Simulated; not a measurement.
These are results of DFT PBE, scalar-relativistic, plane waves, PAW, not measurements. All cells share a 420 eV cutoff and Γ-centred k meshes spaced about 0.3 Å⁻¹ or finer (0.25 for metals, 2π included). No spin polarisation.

All energies are static (0 K, no zero-point motion).

Two forms of As₃Se₂ were relaxed alike.

A. Space group R-3m (No. 166), trigonal, a = 3.731 Å, c = 28.426 Å. Around As on a site of symmetry 3m lie 3 As at 2.54 Å; As on a site of symmetry -3m has 6 Se at 2.68 Å; Se has 3 As at 2.68 Å.

B. Space group R-3m (No. 166), trigonal, a = 3.726 Å, c = 28.652 Å. As on a site of symmetry 3m has 3 Se at 2.66 Å and 3 As at 2.71 Å; As on a site of symmetry -3m is surrounded by 6 As at 2.71 Å; Se has 3 As at 2.66 Å.

Question: Which arrangement of the elements on these sites is preferred, and by what margin?

Answer: A is lower, by 92 meV/atom. The two share one framework of sites and differ in which element sits where. A has space group R-3m (No. 166), 22.8 Å³/atom and no gap on its mesh; B has space group R-3m (No. 166), 23.0 Å³/atom and no gap. Counting Se atoms around As (those within 1.25 times the shortest such distance or 1.15 times the sum of covalent radii; the shortest distance is added where it is long for a bond; a slash parts the counts of unlike sites), A has As 3 from 3.3 Å/6 and B has As 3/6 from 3.9 Å. A holds As–As nets (shortest 2.54 Å); in B the shortest As–As distance is 2.71 Å, near bonding range too. Both come from invented guesses. The lowest form computed isn't among them: it has space group C2/m (No. 12), 37.0 Å³/atom and lies 30 meV/atom below the best shown.

Weakly bound directions are ill-defined at this level, which has no dispersion term (R-3m at 23.0 Å³/atom), and this can change margins and order among such cells. In R-3m at 22.8 Å³/atom, R-3m at 23.0 Å³/atom an odd number of electrons in the primitive cell allows no gap without spin; a larger cell or a magnetic state could open one.

Time and hardware: 8 of the runs behind this (PBE cell relaxation; inputs of 5 to 10 atoms) took 85 s to 16 min of wall time each (median 4.8 min), on 1 to 4 threads of AMD EPYC (Zen 3). Launch command of the longest: `dft run input.yaml --threads 1 --pin off --max-ram 2560MiB --backend cpu --events-out ev --progress --plain --runs-dir out`. The hosts were shared, so the times are rough. The program was a development build.
